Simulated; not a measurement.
Level of theory: DFT PBE, scalar-relativistic, plane waves, PAW. All cells share a 420 eV cutoff and Γ-centred k meshes spaced at most about 0.3 Å⁻¹ (about 0.25 or finer for metals, 2π included). No spin polarisation.

All energies are static (0 K, no zero-point motion).

Question: Which of these relaxed structures of LaAl₃N₂ is the lowest in energy?
A.

```cif
data_structure
_symmetry_space_group_name_H-M 'Immm'
_symmetry_Int_Tables_number 71
_cell_length_a 3.0415
_cell_length_b 6.5118
_cell_length_c 10.8057
_cell_angle_alpha 90.000
_cell_angle_beta 90.000
_cell_angle_gamma 90.000
_cell_volume 214.01
loop_
_atom_site_label
_atom_site_type_symbol
_atom_site_symmetry_multiplicity
_atom_site_Wyckoff_symbol
_atom_site_fract_x
_atom_site_fract_y
_atom_site_fract_z
_atom_site_occupancy
La1 La 2 b 0.50000 0.00000 0.00000 1
Al1 Al 4 j 0.00000 0.50000 0.78854 1
Al2 Al 2 c 0.50000 0.50000 0.00000 1
N1 N 4 i 0.50000 0.50000 0.31530 1
```

B.

```cif
data_structure
_symmetry_space_group_name_H-M 'Immm'
_symmetry_Int_Tables_number 71
_cell_length_a 3.3037
_cell_length_b 4.8204
_cell_length_c 11.9430
_cell_angle_alpha 90.000
_cell_angle_beta 90.000
_cell_angle_gamma 90.000
_cell_volume 190.19
loop_
_atom_site_label
_atom_site_type_symbol
_atom_site_symmetry_multiplicity
_atom_site_Wyckoff_symbol
_atom_site_fract_x
_atom_site_fract_y
_atom_site_fract_z
_atom_site_occupancy
La1 La 2 b 0.50000 0.00000 0.00000 1
Al1 Al 4 i 0.00000 0.00000 0.71540 1
Al2 Al 2 d 0.00000 0.50000 0.00000 1
N1 N 4 j 0.00000 0.50000 0.70721 1
```

C.

```cif
data_structure
_symmetry_space_group_name_H-M 'P3m1'
_symmetry_Int_Tables_number 156
_cell_length_a 3.1447
_cell_length_b 3.1447
_cell_length_c 10.5698
_cell_angle_alpha 90.000
_cell_angle_beta 90.000
_cell_angle_gamma 120.000
_cell_volume 90.52
loop_
_atom_site_label
_atom_site_type_symbol
_atom_site_symmetry_multiplicity
_atom_site_Wyckoff_symbol
_atom_site_fract_x
_atom_site_fract_y
_atom_site_fract_z
_atom_site_occupancy
La1 La 1 a 0.00000 0.00000 0.97726 1
Al1 Al 1 c 0.66667 0.33333 0.23829 1
Al2 Al 1 a 0.00000 0.00000 0.48127 1
Al3 Al 1 b 0.33333 0.66667 0.71241 1
N1 N 1 c 0.66667 0.33333 0.41727 1
N2 N 1 b 0.33333 0.66667 0.17350 1
```

Answer: C. The next of these, B, lies 0.30 eV/atom higher. Forms: C P3m1; B Immm; A Immm. Counting N atoms around Al and La (those within 1.25 times the shortest such distance or 1.15 times the sum of covalent radii, 1.27 where that leaves under three; a plus sign parts nearer from farther groups; the shortest distance is added where it exceeds 1.18 times the sum of covalent radii; a slash parts the counts of unlike sites): C has La 3, Al 3/3 from 3.6 Å/4; B has La 2, Al 2+2/2+8 from 3.5 Å; A has La 4, Al 2/2+8 from 3.4 Å. All come from invented guesses.

Cells relaxed within their symmetry can be saddle points. Some types were kept out of the candidates beforehand, so the set may lack a known form.
